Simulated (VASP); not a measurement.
# AgCl: GW band gap, scheme by scheme

AgCl, Fm-3m (no. 225), 2 atoms in the cell. PBE, GW; PAW potentials Ag_GW, Cl_GW (PBE set).

| GW scheme | Iterations | Frequency points | Quasiparticle gap on the mesh (eV) | Gap of the starting point on the mesh (eV) | Quasiparticle gap at the zone centre (eV) | Starting gap at the zone centre (eV) | Correction of the gap between the band edges on the mesh (eV) |
|---|---|---|---|---|---|---|---|
| evGW0 low-scaling | 4 | 12 | 2.62 | 0.88 | 4.80 | 3.38 | 1.74 |
| evGW0 | 4 | 96 | 2.62 | 0.88 | 4.84 | 3.38 | 1.73 |
| QSGW0 | 4 | 96 | 2.62 | 0.88 | 4.91 | 3.38 | 1.74 |
| COHSEX | 6 | 1 | 3.59 | 0.88 | 6.19 | 3.38 | 2.71 |

Limits: the gaps are those between levels on the mesh, so a band edge that lies off it isn't seen; row 4: static COHSEX leaves out the dynamics of the screening and gives gaps that are too wide.

## Input of the first row

INCAR.step1:
```
SYSTEM = AgCl
  PREC = Accurate
  ENCUT = 300
  ISMEAR = 0
  SIGMA = 0.05
  LASPH = .True.
  LREAL = .False.
  GGA = PE
  ALGO = Normal
  EDIFF = 1E-8
  NELM = 150
  LWAVE = .True.
  LCHARG = .False.
  KPAR = 4
```

INCAR.step2, as INCAR.step1 but for:
```
- ALGO = Normal
- NELM = 150
+ ALGO = Exact
+ NELM = 1
+ ISTART = 1
+ NBANDS = 196
+ LOPTICS = .True.
```

INCAR.step3:
```
SYSTEM = AgCl
  PREC = Accurate
  ENCUT = 300
  ISMEAR = 0
  SIGMA = 0.05
  LASPH = .True.
  LREAL = .False.
  GGA = PE
  ALGO = EVGW0R
  NBANDS = 196
  NBANDSGW = 19
  ENCUTGW = 160
  NOMEGA = 12
  PRECFOCK = Fast
  ISTART = 1
  LWAVE = .False.
  LCHARG = .False.
  NELMGW = 4
  MAXMEM = 1800
  LFOCKSTD = .True.
```

KPOINTS:
```
k-points
0
Gamma
  4 4 4
```

POSCAR:
```
AgCl
1.0
    0.0000000000      2.7350000000      2.7350000000
    2.7350000000      0.0000000000      2.7350000000
    2.7350000000      2.7350000000      0.0000000000
Ag Cl
1 1
Direct
    0.0000000000      0.0000000000      0.0000000000
    0.5000000000      0.5000000000      0.5000000000
```

Commands (each step's output is kept before the next begins):
```
cat potpaw_PBE.64/Ag_GW/POTCAR potpaw_PBE.64/Cl_GW/POTCAR > POTCAR
cp INCAR.step1 INCAR
mpirun -np 4 vasp_std > vasp.out
cp INCAR.step2 INCAR
mpirun -np 4 vasp_std > vasp.out
cp INCAR.step3 INCAR
mpirun -np 4 vasp_std > vasp.out
```

Changes of the last row against the first:
```
(step 3)
- ALGO = EVGW0R
- NOMEGA = 12
- NELMGW = 4
- MAXMEM = 1800
- LFOCKSTD = True
+ ALGO = QPGW
+ NOMEGA = 1
+ NELMGW = 6
+ LOPTICS = True
+ LPEAD = True
+ KPAR = 4
```

VASP 6.6.1 took 682 s on 4 cores (AMD EPYC 9R45 (Zen 5)), a shared host.
